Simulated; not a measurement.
input.yaml

```yaml
crystal:
  lattice:
    - [0.0, 2.7249642923, 2.7249642923]
    - [2.7249642923, 0.0, 2.7249642923]
    - [2.7249642923, 2.7249642923, 0.0]
  atoms:
    - { symbol: Pd, position: [0.125, 0.125, 0.125], spin: 0.467 }
    - { symbol: Pd, position: [0.875, 0.875, 0.875], spin: 0.467 }
hamiltonian:
  xc: pbesol
  pseudopotentials:
    kind: paw
    paw:
      Pd: "pseudopotentials/Pd.paw"
basis:
  ecutwfc: 420
  fft_grid_basis: typed
kpoints:
  mp_grid: { grid: [11, 11, 11], shift: [0, 0, 0] }
magnetization:
  spin_polarized: true
scf:
  occupations: { method: fermi_dirac, width: 0.05 }
  lower_state_search: "off"
output:
  stress: true
  write_density: true
  write_potential: true
  elf: true
  volumetric_format: npy
```

Output

```
Warning: the record states the generating functional pbe (its physics header spells it `PBE`), which answers neither for hamiltonian.xc's functional nor for the pbesol family's — results may be inconsistent (PPs are generated against a specific XC)
Engine: dft, aarch64-unknown-linux-gnu
Pseudopotentials: kind: paw
Pseudopotential: Pd, paw, valence charge 18, recommended cutoff 420 eV (normal) 
Functional definition: PBEsol
  exchange = pbesol_x
  correlation = pbesol_c
Crystal: 2 atoms, lattice volume = 40.468 Å³
Basis set: ecut = 420 eV, 749 PW (Γ)
Bands: 23, of which v1, the nominal top of the filled ones, is band 18 counted from 1 (17 counted from 0)
Symmetry: 48 space group operations
Space group: Fd-3m (ITA 227), of the structure as read, at distance tolerance 3.4e-5 Å
Magnetic group: BNS 227.128 (UNI 1630), of the structure as read, at distance tolerance 3.4e-5 Å
k-points: 56 of 1331
Non-local potential: Pd, projectors of the file, l = 0: 2, l = 1: 2, l = 2: 2, l = 3: 1
PAW form: soft (Blöchl's): semilocal exchange-correlation on the pseudo side does not see the compensation charge
PAW frozen core: Pd, regenerated for the run's functional, and the local potential with it (the file was generated under x = pbe(κ = 0.804, μ = 0.2195149727645171), c = pbe(β = 0.06672455060314922))
PAW one-centre angular grid: Pd, 590 points (default); XC on 64 Gauss nodes
Initial density: superposition of atomic densities (chi_scale 0.1, normalization cell)
Starting moments: Σ|m| = 0.934 μB on 2 of 2 sites
Initial wavefunctions: pseudopotential atomic-orbital guess
Functional: x = pbesol(κ = 0.804, μ = 0.12345679012345678), c = pbesol(β = 0.046)
SCF iter   1: F=—  HF=-13812.860934 eV  |F-HF|=—  |Δ(HF+E_count)|=         —  Δρ=8.03e-2 (↑8.03e-2 ↓6.83e-2)  dr2=1.04e1  dr2_m=2.58e-2  M=0.691 μB ∫|m|=0.695 μB  β_m=0.30  ethr=3.10e-3  ⟨swp⟩=5.8  Hψ=10983  notcnv=0
SCF iter   2: F=—  HF=-13811.093569 eV  |F-HF|=—  |Δ(HF+E_count)|=    1.77e0  Δρ=3.97e-2 (↑3.97e-2 ↓3.77e-2)  dr2=3.00e0  dr2_m=4.39e-3  M=0.776 μB ∫|m|=0.780 μB  β_m=0.30  ethr=3.10e-3  ⟨swp⟩=2.2  Hψ=5135  notcnv=0
spin=Collinear: Kerker preconditioning applied to the charge; magnetization (m = ρ↑ − ρ↓) channel mixes plain (no charge-response kernel on spin).
SCF iter   3: F=—  HF=-13810.426030 eV  |F-HF|=—  |Δ(HF+E_count)|=   6.68e-1  Δρ=1.51e-2 (↑1.27e-2 ↓1.51e-2)  dr2=1.85e-1  dr2_m=1.31e-3  M=0.829 μB ∫|m|=0.838 μB  β_m=1.00  ethr=3.10e-3  ⟨swp⟩=2.4  Hψ=4533  notcnv=0
SCF iter   4: F=—  HF=-13810.403477 eV  |F-HF|=—  |Δ(HF+E_count)|=   2.26e-2  Δρ=4.64e-3 (↑3.72e-3 ↓4.64e-3)  dr2=3.19e-2  dr2_m=3.65e-4  M=0.854 μB ∫|m|=0.872 μB  β_m=1.00  ethr=5.14e-4  ⟨swp⟩=2.0  Hψ=5670  notcnv=0  defer=10
SCF iter   5: F=—  HF=-13810.399414 eV  |F-HF|=—  |Δ(HF+E_count)|=   4.06e-3  Δρ=3.18e-3 (↑3.18e-3 ↓3.03e-3)  dr2=9.24e-3  dr2_m=2.24e-4  M=0.877 μB ∫|m|=0.896 μB  β_m=1.00  ethr=8.87e-5  ⟨swp⟩=2.3  Hψ=3989  notcnv=0  defer=10
SCF iter   6: F=—  HF=-13810.402864 eV  |F-HF|=—  |Δ(HF+E_count)|=   3.45e-3  Δρ=1.11e-3 (↑1.11e-3 ↓6.74e-4)  dr2=6.01e-4  dr2_m=1.13e-4  M=0.894 μB ∫|m|=0.913 μB  β_m=1.00  ethr=2.57e-5  ⟨swp⟩=2.1  Hψ=4236  notcnv=0  defer=10
SCF iter   7: F=—  HF=-13810.403080 eV  |F-HF|=—  |Δ(HF+E_count)|=   2.16e-4  Δρ=6.83e-4 (↑5.65e-4 ↓6.83e-4)  dr2=1.39e-4  dr2_m=5.33e-5  M=0.905 μB ∫|m|=0.925 μB  β_m=1.00  ethr=1.67e-6  ⟨swp⟩=2.2  Hψ=3660  notcnv=0  defer=10
SCF iter   8: F=—  HF=-13810.403283 eV  |F-HF|=—  |Δ(HF+E_count)|=   2.04e-4  Δρ=3.04e-4 (↑3.02e-4 ↓3.04e-4)  dr2=3.70e-6  dr2_m=3.19e-5  M=0.914 μB ∫|m|=0.935 μB  β_m=0.30  ethr=3.86e-7  ⟨swp⟩=2.0  Hψ=4382  notcnv=0  defer=10
Mixer restart at iter 8: flushing history
spin-set hold released at iteration 8 (site moments contracting): the magnetisation degrees of freedom join the quasi-Newton model from the next iteration; the mixer history was flushed
SCF iter   9: F=—  HF=-13810.403437 eV  |F-HF|=—  |Δ(HF+E_count)|=   1.53e-4  Δρ=3.78e-4 (↑3.78e-4 ↓3.40e-4)  dr2=3.06e-6  dr2_m=4.62e-5  M=0.918 μB ∫|m|=0.939 μB  β_m=0.58  ethr=1.03e-8  ⟨swp⟩=2.4  Hψ=3854  notcnv=0  defer=10
SCF iter  10: F=—  HF=-13810.403643 eV  |F-HF|=—  |Δ(HF+E_count)|=   2.07e-4  Δρ=3.78e-4 (↑3.35e-4 ↓3.78e-4)  dr2=1.20e-6  dr2_m=4.69e-5  M=0.934 μB ∫|m|=0.956 μB  β_m=0.82  ethr=8.49e-9  ⟨swp⟩=2.1  Hψ=4667  notcnv=0  defer=10
SCF iter  11: F=—  HF=-13810.403678 eV  |F-HF|=—  |Δ(HF+E_count)|=   3.45e-5  Δρ=1.58e-4 (↑1.58e-4 ↓4.70e-5)  dr2=6.86e-6  dr2_m=3.02e-6  M=0.947 μB ∫|m|=0.971 μB  β_m=0.79  ethr=3.33e-9  ⟨swp⟩=2.5  Hψ=5132  notcnv=0  defer=10
iter 12 did not close the SCF: its close was put off for a magnetic moment that had not settled (scf_convergence_deferred on its scf_iter line)
SCF iter  12: F=-13810.403678 eV  HF=-13810.403678 eV  |F-HF|=3.12e-8  |Δ(HF+E_count)|=   2.02e-7  Δρ=6.16e-6 (↑5.85e-6 ↓6.16e-6)  dr2=3.19e-8  dr2_m=4.85e-9  M=0.951 μB ∫|m|=0.975 μB  β_m=0.89  ethr=2.78e-10  ⟨swp⟩=6.2  Hψ=16136  notcnv=0
SCF iter  13: F=-13810.403678 eV  HF=-13810.403678 eV  |F-HF|=5.03e-9  |Δ(HF+E_count)|=   3.47e-8  Δρ=2.34e-6 (↑2.01e-6 ↓2.34e-6)  dr2=5.04e-9  dr2_m=2.04e-10  M=0.950 μB ∫|m|=0.974 μB  ethr=8.87e-11  ⟨swp⟩=4.7  Hψ=12997  notcnv=0
SCF 1 converged in 13 iterations: F = -13810.403678 eV  dr2 = 5.04e-9
SCF converged after 13 iterations
Magnetization: 0.9505 μB (18.4752 up, 17.5248 down)
Absolute magnetization: 0.9744 μB (∫|ρ↑−ρ↓|, with the PAW one-centre terms)
Spin contamination: 0.0034 ħ² per cell (⟨S²⟩ above its minimum at these occupations)
Per-site moments (μB) at R_I (Å): [(0.45244252463404544, 0.9734539243841297), (0.4524425246340452, 0.9734539243841297)]
Free energy (F): -13810.403678 eV
Harris-Foulkes:  -13810.403678 eV  (|F-HF|=5.03e-9)
Internal energy: -13810.372979 eV  (E = F + TS)
E sigma→0 (E₀):  -13810.388328 eV
Entropy (-TS):   -0.030699 eV (-15.349 meV/atom)
Fermi energy:    13.199145 eV
--- Per-component energies (eV) ---
  E_band       = -523.362741
  E_kinetic    = 1031.681108
  E_local      = -5018.976564  (includes V_loc(G=0)·N_el)
  E_nonlocal   = 439.928104
  E_hartree    = 2053.728674
  E_xc         = -334.433077
  E_vxc        = -421.059849  (∫ρ·V_xc dr)
  E_paw        = -7371.465294  (= ΣΔE_a)
  E_vpaw       = -662.394970  (= ΣTr[D̂ρ^β])
  E_aug_tail   = 0.000404  (compensation charges beyond the density's cutoff)
  E_ewald      = -4611.441381
  E_core_change = 0.605048  (= ΣΔE_core)
  E_smearing   = -0.030699  (= −TS)
  E_closure    = 0.000000  (closes the sum)
  Σ components = -13810.403678   (vs F -13810.403678, Δ=0.00e0)
--- Stress (GPa, compression-positive) ---
       15.067633       0.000000      -0.000000
        0.000000      15.067633       0.000000
        0.000000      -0.000000      15.067633
  P = ⅓ Tr σ = 15.0676 GPa (150.676 kbar)
--- Band table (eV; the first three rows and the last of 112) ---
  k-point 0 ↑: bands = ["-71.5268", "-71.2754", "-37.4420", "-37.4420", "-37.4420", "-36.9234", "-36.9234", "-36.9234", "7.5540", "8.6714", "8.6714", "8.9189", "8.9189", "8.9189", "11.2763", "11.2763", "11.2763", "12.8528", "12.8528", "26.0857", "26.0857", "26.0857", "26.0999"]
  k-point 1 ↑: bands = ["-71.5230", "-71.2792", "-37.4465", "-37.4465", "-37.4403", "-36.9255", "-36.9188", "-36.9188", "7.6937", "8.5775", "8.5775", "8.9211", "9.0524", "9.0524", "11.2120", "11.2597", "11.2597", "12.8529", "12.8529", "23.7008", "25.2992", "25.2992", "25.6089"]
  k-point 2 ↑: bands = ["-71.5123", "-71.2901", "-37.4583", "-37.4583", "-37.4358", "-36.9311", "-36.9068", "-36.9068", "8.0717", "8.4881", "8.4881", "8.9510", "9.2271", "9.2271", "11.0660", "11.2494", "11.2494", "12.8421", "12.8421", "21.1848", "24.3783", "24.3783", "24.9580"]
  k-point 55 ↓: bands = ["-71.0320", "-71.0083", "-37.1690", "-37.1572", "-36.8338", "-36.7625", "-36.4341", "-36.4233", "8.3350", "8.4276", "9.5245", "9.7897", "10.2645", "10.6038", "10.7976", "11.0721", "13.4599", "13.5115", "15.3299", "15.8784", "16.4413", "17.7156", "26.0956"]
```

The PBEsol equation of state behind this (2 atoms in its input) took 5.2 s on 2 threads of Arm Neoverse V1. The host was shared with other jobs. The program was a development build.
